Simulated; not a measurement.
# TiSe (Pm-3m): settings compared

One crystal, TiSe, is run at these levels: PBE+U, PBEsol+U; tasks: single point.

All numbers are computed with an electronic-structure code; they aren't measurements. Logs are shortened: lines on timing, memory, paths and dates and some standing lists are left out, and cuts for length are marked.

### Step 1. The cell of the first run

Symmetry: Pm-3m, No. 221, cubic system. Conventional cell: a = 3.403 Å, b = 3.403 Å, c = 3.403 Å, α = 90.00°, β = 90.00°, γ = 90.00°. Ti (site symmetry m-3m) has 8 Se at 2.95 Å as nearest neighbours. Around Se (site symmetry m-3m) lie 8 Ti at 2.95 Å.

The cell comes from a database or a generator and needn't be the stable form of this composition.

### Step 2. Single point, PBE+U, collinear spin, antiferromagnetic start (another cell of the same crystal, with 4 atoms)

input.yaml

```yaml
crystal:
  lattice:
    - [3.40340081, 0.0, 0.0]
    - [0.0, 3.40340081, 0.0]
    - [0.0, 0.0, 6.80680162]
  atoms:
    - { symbol: Ti, position: [0.0, 0.0, 0.0], spin: 1.0 }
    - { symbol: Ti, position: [0.0, 0.0, 0.5], spin: -1.0 }
    - { symbol: Se, position: [0.5, 0.5, 0.25] }
    - { symbol: Se, position: [0.5, 0.5, 0.75] }
hamiltonian:
  xc: pbe
  pseudopotentials: { kind: paw }
  hubbard: { sites: [{ species: Ti, l: d, u_eff: 3.0 }] }
magnetization:
  spin_polarized: true
kpoints:
  mp_grid: { grid: [6, 6, 3] }
scf:
  occupations: { method: gaussian, width: 0.05 }
output:
  forces: true
  stress: true
  eigenvalues: true
  write_density: true
  write_potential: true
  elf: true
  volumetric_format: npy
```

Potentials or basis: built-in PAW.

Started as:

```
$ dft run input.yaml --threads 2 --pin off --max-ram 5632MiB --backend cpu --events-out ev --progress --plain --runs-dir out
```

Log:

```text
Warning: RAYON_NUM_THREADS=2 ignored (pool sized by the plan → 2); use --threads N
Ti: projections on atomic orbitals take those of the free atom [Ne] 3s2 3p6 3d2 4s2, of charge +0.00 (hamiltonian.pseudopotentials.projection_atoms); the dataset's partial waves leave at most 4.1e-7 of an orbital's norm unspanned inside its sphere
Se: projections on atomic orbitals take those of the free atom [Ar] 3d10 4s2 4p4, of charge +0.00 (hamiltonian.pseudopotentials.projection_atoms); the dataset's partial waves leave at most 2.3e-6 of an orbital's norm unspanned inside its sphere
Engine: dft, aarch64-unknown-linux-gnu
Pseudopotentials: kind: paw
Pseudopotential: Ti, paw, valence charge 12, recommended cutoff 420 eV (normal), Ti.paw
Pseudopotential: Se, paw, valence charge 16, recommended cutoff 420 eV (normal), Se.paw
Functional definition: PBE
  parameter kappa = 0.804
  parameter beta = 0.06672455060314922
  exchange = pbe_x(kappa = kappa, mu = beta*pi^2/3)
  correlation = pbe_c(beta = beta)
Crystal: 4 atoms, lattice volume = 78.844 Å³
Basis set: ecut = 420 eV, 1555 PW (Γ), exchange–correlation on 48×48×96 points (8 copies of the dense FFT grid, shifted against one another)
Bands: 35, of which v1, the nominal top of the filled ones, is band 28 counted from 1 (27 counted from 0)
Symmetry: 16 space group operations
Space group: P4/mmm (ITA 123), of the structure as read, at distance tolerance 4.3e-5 Å
Magnetic group: BNS 123.348 (UNI 1008), of the structure as read, at distance tolerance 4.3e-5 Å
k-points: 20 of 108
Non-local potential: Ti, projectors of the file, l = 0: 3, l = 1: 2, l = 2: 3, l = 3: 1
Non-local potential: Se, projectors of the file, l = 0: 2, l = 1: 2, l = 2: 3, l = 3: 1
PAW form: soft (Blöchl's): semilocal exchange-correlation on the pseudo side does not see the compensation charge
PAW one-centre angular grid: Ti, 590 points (default); XC on 64 Gauss nodes
PAW one-centre angular grid: Se, 590 points (default); XC on 64 Gauss nodes
Initial density: superposition of atomic densities (chi_scale 0.1, normalization cell, long waves kept (reshape's long-wave potential 0.00 eV rms))
Starting moments: Σ|m| = 2 μB on 2 of 4 sites
Starting magnetic order: antiferromagnet; a translation exchanges its spin sublattices: spin-degenerate at every k-point
Initial wavefunctions: pseudopotential atomic-orbital guess
Functional: x = pbe(κ = 0.804, μ = 0.2195149727645171), c = pbe(β = 0.06672455060314922)
SCF iter   1: F=—  HF=-15936.218107 eV  |F-HF|=—  |Δ(HF+E_count)|=         —  Δρ=5.68e-2 (↑5.68e-2 ↓5.68e-2)  dr2=1.46e1  dr2_m=4.00e-1  M=0.000 μB ∫|m|=3.474 μB  β_m=1.00  ethr=3.10e-3  ⟨swp⟩=5.8  Hψ=2299  notcnv=0
preconditioner: auto → Kerker (q_TF=auto, 2.577 Å⁻¹)  [metal: Δε(μ)=0.023 eV  Ē_g=5.397 eV  σ=0.050 eV  W_gap=0.25  n_scr=16 (ndim 8)  ℏωp=18.7 eV  f_vac=0.000  D(μ)=5.74/eV (n_scr^D=54)]
spin=Collinear: Kerker preconditioning applied to the charge; magnetization (m = ρ↑ − ρ↓) channel mixes plain (no charge-response kernel on spin).
SCF iter   2: F=—  HF=-15934.850604 eV  |F-HF|=—  |Δ(HF+E_count)|=    1.37e0  Δρ=2.26e-2 (↑2.26e-2 ↓2.26e-2)  dr2=2.18e0  dr2_m=5.40e-2  M=0.000 μB ∫|m|=3.695 μB  β_m=1.00  ethr=3.10e-3  ⟨swp⟩=3.0  Hψ=1357  notcnv=0  defer=30
SCF iter   3: F=—  HF=-15935.020527 eV  |F-HF|=—  |Δ(HF+E_count)|=   1.70e-1  Δρ=1.49e-2 (↑1.49e-2 ↓1.49e-2)  dr2=2.59e-1  dr2_m=4.01e-2  M=0.000 μB ∫|m|=3.656 μB  β_m=1.00  ethr=3.10e-3  ⟨swp⟩=2.5  Hψ=1000  notcnv=0  defer=35
SCF iter   4: F=—  HF=-15935.490355 eV  |F-HF|=—  |Δ(HF+E_count)|=   4.70e-1  Δρ=6.85e-3 (↑6.85e-3 ↓6.85e-3)  dr2=3.40e-2  dr2_m=1.71e-2  M=0.000 μB ∫|m|=3.736 μB  β_m=1.00  ethr=4.63e-4  ⟨swp⟩=4.1  Hψ=1453  notcnv=0  defer=38
SCF iter   5: F=—  HF=-15935.908401 eV  |F-HF|=—  |Δ(HF+E_count)|=   4.18e-1  Δρ=6.15e-3 (↑6.15e-3 ↓6.15e-3)  dr2=2.94e-2  dr2_m=1.32e-2  M=0.000 μB ∫|m|=3.861 μB  β_m=1.00  ethr=6.07e-5  ⟨swp⟩=2.5  Hψ=1163  notcnv=0  defer=42
SCF iter   6: F=—  HF=-15936.180974 eV  |F-HF|=—  |Δ(HF+E_count)|=   2.73e-1  Δρ=2.43e-3 (↑2.43e-3 ↓2.43e-3)  dr2=5.69e-3  dr2_m=1.58e-3  M=0.000 μB ∫|m|=3.891 μB  β_m=1.00  ethr=5.25e-5  ⟨swp⟩=2.2  Hψ=1463  notcnv=0  defer=44
SCF iter   7: F=—  HF=-15936.346216 eV  |F-HF|=—  |Δ(HF+E_count)|=   1.65e-1  Δρ=2.40e-3 (↑2.40e-3 ↓2.40e-3)  dr2=9.66e-3  dr2_m=9.70e-4  M=0.000 μB ∫|m|=3.903 μB  β_m=0.30  ethr=1.02e-5  ⟨swp⟩=2.1  Hψ=1337  notcnv=0  defer=43
Mixer restart at iter 7: flushing history
spin-set hold released at iteration 7 (site moments contracting): the magnetisation degrees of freedom join the quasi-Newton model from the next iteration; the mixer history was flushed
SCF iter   8: F=—  HF=-15936.440325 eV  |F-HF|=—  |Δ(HF+E_count)|=   9.41e-2  Δρ=2.23e-3 (↑2.23e-3 ↓2.23e-3)  dr2=8.03e-3  dr2_m=1.01e-3  M=0.000 μB ∫|m|=3.905 μB  β_m=0.65  ethr=1.02e-5  ⟨swp⟩=1.9  Hψ=881  notcnv=0  defer=43
SCF iter   9: F=—  HF=-15936.550380 eV  |F-HF|=—  |Δ(HF+E_count)|=   1.10e-1  Δρ=6.85e-4 (↑6.85e-4 ↓6.85e-4)  dr2=1.52e-3  dr2_m=6.93e-5  M=0.000 μB ∫|m|=3.893 μB  β_m=0.82  ethr=1.02e-5  ⟨swp⟩=2.8  Hψ=1426  notcnv=0  defer=41
SCF iter  10: F=—  HF=-15936.550489 eV  |F-HF|=—  |Δ(HF+E_count)|=   1.10e-4  Δρ=2.28e-4 (↑2.28e-4 ↓2.28e-4)  dr2=1.94e-4  dr2_m=4.84e-6  M=0.000 μB ∫|m|=3.887 μB  β_m=0.91  ethr=2.71e-6  ⟨swp⟩=2.5  Hψ=1359  notcnv=0  defer=40
SCF iter  11: F=—  HF=-15936.550504 eV  |F-HF|=—  |Δ(HF+E_count)|=   1.49e-5  Δρ=5.40e-5 (↑5.40e-5 ↓5.40e-5)  dr2=6.30e-6  dr2_m=9.40e-8  M=0.000 μB ∫|m|=3.886 μB  β_m=0.79  ethr=3.46e-7  ⟨swp⟩=2.0  Hψ=1180  notcnv=0  defer=40
SCF iter  12: F=—  HF=-15936.550494 eV  |F-HF|=—  |Δ(HF+E_count)|=   1.05e-5  Δρ=2.71e-5 (↑2.71e-5 ↓2.71e-5)  dr2=1.74e-6  dr2_m=5.65e-8  M=0.000 μB ∫|m|=3.886 μB  β_m=0.88  ethr=1.13e-8  ⟨swp⟩=2.0  Hψ=1178  notcnv=0  defer=40
SCF iter  13: F=—  HF=-15936.550495 eV  |F-HF|=—  |Δ(HF+E_count)|=   1.02e-6  Δρ=1.23e-5 (↑1.23e-5 ↓1.23e-5)  dr2=3.56e-7  dr2_m=2.77e-8  M=0.000 μB ∫|m|=3.886 μB  β_m=0.85  ethr=3.10e-9  ⟨swp⟩=2.0  Hψ=1173  notcnv=0  defer=40
SCF iter  14: F=-15936.550495 eV  HF=-15936.550495 eV  |F-HF|=1.80e-9  |Δ(HF+E_count)|=   5.06e-8  Δρ=3.14e-6 (↑3.14e-6 ↓3.14e-6)  dr2=3.08e-8  dr2_m=7.01e-10  M=0.000 μB ∫|m|=3.886 μB  ethr=1.79e-10  ⟨swp⟩=12.6  Hψ=4440  notcnv=0
SCF 1 converged in 14 iterations: F = -15936.550495 eV  dr2 = 3.08e-8
SCF converged after 14 iterations
Magnetization: 0.0000 μB (28.0000 up, 28.0000 down)
Absolute magnetization: 3.8854 μB (∫|ρ↑−ρ↓|, with the PAW one-centre terms)
Spin contamination: 1.9182 ħ² per cell (⟨S²⟩ above its minimum at these occupations)
Per-site moments (μB) at R_I (Å): [(1.6466367716454666, 1.215815518797221), (-1.6466367716454675, 1.2158155187972208), (-5.139551855121688e-17, 1.215815518797221), (4.6403022944380636e-17, 1.2158155187972208)]
Free energy (F): -15936.550495 eV
Harris-Foulkes:  -15936.550495 eV  (|F-HF|=1.80e-9)
Internal energy: -15936.550495 eV  (E = F + TS)
E sigma→0 (E₀):  -15936.550495 eV
Fermi energy:    12.679533 eV
--- Per-component energies (eV) ---
  E_band       = -1000.092850
  E_kinetic    = 781.995151
  E_local      = -5985.330188  (includes V_loc(G=0)·N_el)
  E_nonlocal   = -1167.033105
  E_hartree    = 2860.671270
  E_xc         = -403.614098
  E_vxc        = -440.445268  (∫ρ·V_xc dr)
  E_hubbard    = 2.376026  (on-site DFT+U / exact-exchange correction)
  E_vhub       = -3.354283  (the Hubbard potential's part of the band-sum identity)
  E_paw        = -5920.924553  (= ΣΔE_a)
  E_vpaw       = 92.727242  (= ΣTr[D̂ρ^β])
  E_aug_tail   = -0.000938  (compensation charges beyond the density's cutoff)
  E_ewald      = -6104.690060
  E_smearing   = -0.000000  (= −TS)
  E_closure    = 0.000000  (closes the sum)
  Σ components = -15936.550495   (vs F -15936.550495, Δ=0.00e0)
--- Forces (eV/Å), atoms counted from 1 ---
  atom   1  Ti    -0.00000000     0.00000000     0.00000000
  atom   2  Ti    -0.00000000    -0.00000000     0.00000000
  atom   3  Se     0.00000000     0.00000000     0.00000000
  atom   4  Se    -0.00000000     0.00000000    -0.00000000
  max |Σ_I F_I| component: 1.01e-28 eV/Å
--- Stress (GPa, compression-positive) ---
        0.936739       0.000000       0.000000
        0.000000       0.936739       0.000000
        0.000000       0.000000       0.360423
  P = ⅓ Tr σ = 0.7446 GPa (7.446 kbar)
--- Band table (eV; the first three rows and the last of 40) ---
  k-point 0 ↑: bands = ["-45.7498", "-44.2462", "-35.3508", "-35.3508", "-35.3500", "-35.3500", "-35.3500", "-35.3487", "-35.3487", "-35.3485", "-35.3484", "-35.3472", "-22.0332", "-22.0032", "-22.0032", "-20.5571", "-20.4914", "-20.4914", "-2.2427", "-1.1903", "5.4692", "9.0384", "9.9575", "10.6545", "10.6545", "10.8274", "10.8343", "10.8343", "13.8179", "13.8681", "14.2619", "14.5772", "14.5772", "15.2240", "15.2322"]
  k-point 1 ↑: bands = ["-45.7504", "-44.2456", "-35.3506", "-35.3506", "-35.3502", "-35.3502", "-35.3493", "-35.3487", "-35.3487", "-35.3485", "-35.3484", "-35.3479", "-22.0319", "-22.0032", "-22.0032", "-20.5587", "-20.4914", "-20.4914", "-2.0237", "-1.5065", "6.3221", "8.5438", "9.0422", "10.6903", "10.6903", "10.6974", "10.8040", "10.8040", "13.8175", "14.2653", "14.5376", "14.7292", "14.7292", "15.2190", "15.2678"]
  k-point 2 ↑: bands = ["-45.7482", "-44.2450", "-35.3509", "-35.3507", "-35.3502", "-35.3500", "-35.3499", "-35.3489", "-35.3488", "-35.3480", "-35.3479", "-35.3470", "-22.0308", "-22.0238", "-22.0015", "-20.5543", "-20.5106", "-20.4895", "-2.0235", "-1.0219", "5.7922", "8.3254", "9.5802", "9.6049", "10.5001", "10.7846", "10.7892", "10.9054", "14.0117", "14.2291", "14.5536", "14.5725", "15.0200", "15.1982", "15.2709"]
  k-point 19 ↓: bands = ["-45.7392", "-44.2343", "-35.3513", "-35.3513", "-35.3508", "-35.3508", "-35.3501", "-35.3500", "-35.3478", "-35.3464", "-35.3443", "-35.3442", "-22.0723", "-22.0723", "-22.0148", "-20.5578", "-20.5578", "-20.5394", "-0.2923", "0.0960", "7.3154", "7.3154", "7.4618", "7.4618", "8.3415", "10.1253", "10.3770", "11.6398", "13.2916", "13.8330", "13.8330", "14.2970", "14.2970", "14.7224", "15.0435"]
Occupation matrices written to <dir>
```

Wall time 3.5 s (2 threads of Arm Neoverse V2, shared host); peak memory 0.46 GiB.

Results:

```
Free energy            : -15936.5505 eV
Pressure               : 0.7 GPa
Band gap on the k mesh : 0.99 eV
Net moment             : 0.00 μB per cell
Absolute moment        : 3.89 μB per cell
Site moments           : Ti +1.65, -1.65; Se -0.00, +0.00 μB
```

Stress tensor (GPa, compression positive):
```
0.94 0.00 0.00
0.00 0.94 0.00
0.00 0.00 0.36
```

Levels at points of the mesh, in eV from the valence-band top:
Spin up:
| k point | band 26 | band 27 | band 28 | band 29 | band 30 | band 31 |
| --- | --- | --- | --- | --- | --- | --- |
| (0.00, 0.00, 0.00) | -1.36 | -1.35 | -1.35 | 1.63 | 1.68 | 2.08 |
| (0.00, -0.50, 0.00) | -1.54 | -0.83 | 0.00 | 0.99 | 1.52 | 1.61 |
| (-0.50, -0.50, 0.00) | -2.22 | -0.55 | -0.01 | 1.62 | 1.62 | 1.73 |
Spin down:
| k point | band 25 | band 26 | band 27 | band 28 | band 29 | band 30 | band 31 | band 32 |
| --- | --- | --- | --- | --- | --- | --- | --- | --- |
| (0.00, 0.00, 0.00) | -1.53 | -1.36 | -1.35 | -1.35 | 1.63 | 1.68 | 2.08 | 2.39 |
| (0.00, -0.50, 0.00) | -1.54 | -1.54 | -0.83 | 0.00 | 0.99 | 1.52 | 1.61 | 1.81 |
| (-0.50, -0.50, 0.00) | -4.65 | -2.22 | -0.55 | -0.01 | 1.62 | 1.62 | 1.73 | 1.78 |

Eigenvalues of the final occupation matrices:
```csv
site,spin,trace,eigenvalues
site 1,1,2.31,0.13 0.13 0.14 0.95 0.96
site 1,2,0.39,0.03 0.05 0.10 0.11 0.11
site 2,1,0.39,0.03 0.05 0.10 0.11 0.11
site 2,2,2.31,0.13 0.13 0.14 0.95 0.96
```

Caveat: the magnetic or orbital state may not be the lowest; odd divisions of the mesh miss points on the zone boundary, where band edges often lie, so the gap on the mesh can be too wide. The state reached can hang on the start; a lower one may exist.

### Step 3. Single point, PBEsol+U, collinear spin, antiferromagnetic start (another cell of the same crystal, with 4 atoms)

Edit input.yaml of step 2 so:

```diff
@@ -11,5 +11,5 @@
 hamiltonian:
-  xc: pbe
+  xc: pbesol
   pseudopotentials: { kind: paw }
-  hubbard: { sites: [{ species: Ti, l: d, u_eff: 3.0 }] }
+  hubbard: { sites: [{ species: Ti, l: d, u_eff: 4.0 }] }
 magnetization:
@@ -24,5 +24 @@
   eigenvalues: true
-  write_density: true
-  write_potential: true
-  elf: true
-  volumetric_format: npy
```

Potentials or basis: built-in PAW.

Started as:

```
$ dft run input.yaml --threads 2 --pin off --max-ram 5632MiB --backend cpu --events-out ev --progress --plain --runs-dir out
```

Run time: 12 s. Hardware: 2 threads of Arm Neoverse V2, shared host; peak memory 0.64 GiB.

It converged, with:

* Free energy: -15794.2652 eV
* Pressure: -1.0 GPa
* Band gap on the k mesh: 0.93 eV
* Net moment: 0.00 μB per cell
* Absolute moment: 3.97 μB per cell
* Site moments: Ti +1.68, -1.68; Se -0.00, +0.00 μB

Stress tensor (GPa, compression positive):
```
-0.86  0.00  0.00
 0.00 -0.86  0.00
 0.00  0.00 -1.39
```

Levels at points of the mesh, in eV from the valence-band top:
Spin up:
| k point | band 26 | band 27 | band 28 | band 29 | band 30 | band 31 |
| --- | --- | --- | --- | --- | --- | --- |
| (0.00, 0.00, 0.00) | -1.38 | -1.38 | -1.38 | 1.47 | 1.94 | 2.22 |
| (0.00, -0.50, 0.00) | -1.48 | -1.27 | 0.00 | 0.93 | 1.69 | 1.81 |
| (-0.50, -0.50, 0.00) | -2.66 | -1.08 | -0.01 | 1.57 | 1.82 | 1.82 |
Spin down:
| k point | band 24 | band 25 | band 26 | band 27 | band 28 | band 29 | band 30 | band 31 | band 32 | band 33 |
| --- | --- | --- | --- | --- | --- | --- | --- | --- | --- | --- |
| (0.00, 0.00, 0.00) | -1.47 | -1.47 | -1.38 | -1.38 | -1.38 | 1.47 | 1.94 | 2.22 | 2.58 | 2.58 |
| (0.00, -0.50, 0.00) | -3.35 | -1.48 | -1.48 | -1.27 | 0.00 | 0.93 | 1.69 | 1.81 | 1.98 | 3.08 |
| (-0.50, -0.50, 0.00) | -4.62 | -4.62 | -2.66 | -1.08 | -0.01 | 1.57 | 1.82 | 1.82 | 1.96 | 2.27 |

Eigenvalues of the final occupation matrices:
```tsv
site	spin	trace	eigenvalues
site 1	1	2.31	0.13 0.13 0.14 0.96 0.97
site 1	2	0.35	0.03 0.04 0.09 0.10 0.10
site 2	1	0.35	0.03 0.04 0.09 0.10 0.10
site 2	2	2.31	0.13 0.13 0.14 0.96 0.97
```

Caveat: the magnetic or orbital state may not be the lowest; odd divisions of the mesh miss points on the zone boundary, where band edges often lie, so the gap on the mesh can be too wide; the PAW data sets come from PBE, with cores solved anew for the run's functional, which leaves a small shift of forces and pressure. The state reached can hang on the start; a lower one may exist.
